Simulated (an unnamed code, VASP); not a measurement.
**Two plane-wave programs on BeH2**

```xyz
18
Lattice="3.2310 -7.0169 0.0000 3.2310 7.0169 0.0000 0.0000 0.0000 4.5897" Properties=species:S:1:pos:R:3 pbc="T T T"
Be    1.3213    2.7458    3.4423
Be    1.3213   -2.7458    1.1474
Be    5.1408    2.7458    3.4423
Be    5.1408   -2.7458    1.1474
Be    3.2310    0.8217    3.4423
Be    3.2310   -0.8217    1.1474
H     3.2310   -4.7853    3.4423
H     1.6155    3.5084    2.2948
H     1.6155    3.5084    0.0000
H     1.9962    1.5051    3.4423
H     1.6155   -3.5084    0.0000
H     1.6155   -3.5084    2.2948
H     3.2310    4.7853    1.1474
H     1.9962   -1.5051    1.1474
H     4.4658    1.5051    3.4423
H     4.4658   -1.5051    1.1474
H     3.2310    0.0000    2.2948
H     3.2310    0.0000    0.0000
```

The cell was built by a generator and needn't be a form met in nature.

Alike in both runs: task single point; functional PBE; k mesh 4 × 4 × 6; occupations gaussian, width 0.02 eV; no spin polarisation.

|  | VASP | unnamed code |
| --- | --- | --- |
| version | VASP 6.6.1 | unnamed code |
| potentials or method | VASP PAW PBE potentials, release 64 (Be, H) | scalar-relativistic, plane waves, PAW |
| plane-wave cutoff (eV) | 520 | 420 |
| valence electrons in the cell | 24 | 24 |

|  | VASP | unnamed code | unnamed code less VASP |
| --- | --- | --- | --- |
| gap on the k mesh at the Fermi level (eV) | 6.07 | 6.08 | +0.005 |
| least direct gap on the mesh (eV) | 6.19 | 6.20 | +0.006 |
| pressure (GPa) | 0.0 | 0.0 | +0.04 |

The functional is the same, so the differences come from potentials, cutoffs and numerics. The unnamed code warned: «xc_potential_rough_in_thin_density».

A k mesh can miss the band edges. A hybrid or GW would open this gap; PBE tends to underestimate it.

Cost of the runs:

|  | VASP | unnamed code |
| --- | --- | --- |
| wall time | not given | 67 s |
| run on | 1 core | 1 thread |
| processor | AMD EPYC 9R45 (Zen 5) | Arm Neoverse V2 |
| launch command | `mpirun -np 1 vasp_std > vasp.out` | `dft run input.yaml --threads 1 --pin off --max-ram 2560MiB --backend cpu --events-out ev --progress --plain --runs-dir out` |

Each run was timed once on a shared host, so it is rough. A run may also have computed things that aren't shown. The unnamed code was a development build. These times show the scale of the cost.
